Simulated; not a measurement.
Tl6SeI4: ¹²⁷I NMR of the central transition

Cell: a measured structure from the Crystallography Open Database (COD), ions relaxed with PBE at fixed cell.

Space group P4/mnc (No. 128); a = 9.1780, c = 9.6750 Å.

```
site  Wyckoff  site symmetry       x       y       z
 Tl1       4e            4..  0.5000  0.5000  0.3072
 Tl5       8h            m..  0.3902  0.1824  0.0000
  Se       2b          4/m..  0.5000  0.5000  0.0000
   I       8g            ..2  0.1632  0.3368  0.2500
```

One atom of each set is listed.

Level of theory: DFT, r2SCAN, plane waves and PAW, scalar-relativistic, 500 eV cutoff, Γ-centred 3×3×3 k-points, Fermi–Dirac smearing 0.02 eV.

¹²⁷I has I = 5/2 and Q = -688.2 mb (Pyykkö 2018); at 11.7 T its Larmor frequency is ν₀ = 100.4 MHz (from the bare nuclear moment; shielding lowers the observed one by a per cent or two). Only the quadrupole interaction is simulated: positions count from each site's isotropic chemical shift, and shift anisotropy, dipolar and J coupling are left out.

Simulated pattern of one I site (static powder, Gaussian broadening 200 kHz):

```json
{"offset (kHz)": "-1994.1", "height": "1"}
{"offset (kHz)": "-1914.8", "height": "5"}
{"offset (kHz)": "-1835.5", "height": "16"}
{"offset (kHz)": "-1756.2", "height": "31"}
{"offset (kHz)": "-1676.9", "height": "39"}
{"offset (kHz)": "-1597.6", "height": "42"}
{"offset (kHz)": "-1518.3", "height": "44"}
{"offset (kHz)": "-1439.0", "height": "45"}
{"offset (kHz)": "-1359.7", "height": "47"}
{"offset (kHz)": "-1280.4", "height": "49"}
{"offset (kHz)": "-1201.1", "height": "51"}
{"offset (kHz)": "-1121.8", "height": "53"}
{"offset (kHz)": "-1042.5", "height": "55"}
{"offset (kHz)": "-963.2", "height": "58"}
{"offset (kHz)": "-883.9", "height": "62"}
{"offset (kHz)": "-804.6", "height": "66"}
{"offset (kHz)": "-725.3", "height": "71"}
{"offset (kHz)": "-646.0", "height": "80"}
{"offset (kHz)": "-566.7", "height": "91"}
{"offset (kHz)": "-487.4", "height": "100"}
{"offset (kHz)": "-408.1", "height": "98"}
{"offset (kHz)": "-328.8", "height": "90"}
{"offset (kHz)": "-249.5", "height": "83"}
{"offset (kHz)": "-170.2", "height": "80"}
{"offset (kHz)": "-90.9", "height": "79"}
{"offset (kHz)": "-11.6", "height": "78"}
{"offset (kHz)": "67.7", "height": "76"}
{"offset (kHz)": "147.0", "height": "75"}
{"offset (kHz)": "226.3", "height": "82"}
{"offset (kHz)": "305.6", "height": "94"}
{"offset (kHz)": "384.9", "height": "93"}
{"offset (kHz)": "464.2", "height": "73"}
{"offset (kHz)": "543.5", "height": "54"}
{"offset (kHz)": "622.8", "height": "45"}
{"offset (kHz)": "702.2", "height": "41"}
{"offset (kHz)": "781.5", "height": "37"}
{"offset (kHz)": "860.8", "height": "28"}
{"offset (kHz)": "940.1", "height": "15"}
{"offset (kHz)": "1019.4", "height": "5"}
{"offset (kHz)": "1098.7", "height": "1"}
```

Task: Which |C_Q| and η does the pattern imply?

Result: The pattern spans 2735 kHz before broadening and its centre of gravity is at -382 kHz, which fixes P_Q; the places of the horns and steps fix η. That gives P_Q = 80.0 MHz, |C_Q| = 75.7 MHz and η = 0.59. The sign of C_Q can't be read from the pattern.

Without spin–orbit coupling the gradients at and beside I and Tl can be off by some per cent, at some sites by more. With these PAW files V_zz is typically within 2 to 3 % of all-electron values, but misses above 10 % occur on I.

Time and hardware: a run of the calculation behind this (22 atoms in its input) took 2.4 min (wall time) on one thread of Intel Xeon Platinum 8488C (Sapphire Rapids). The command was `dft run input.yaml --threads 1 --pin off --max-ram 3072MiB --backend cpu --events-out ev --progress --plain --runs-dir out`. The host was shared, and the program was a development build.
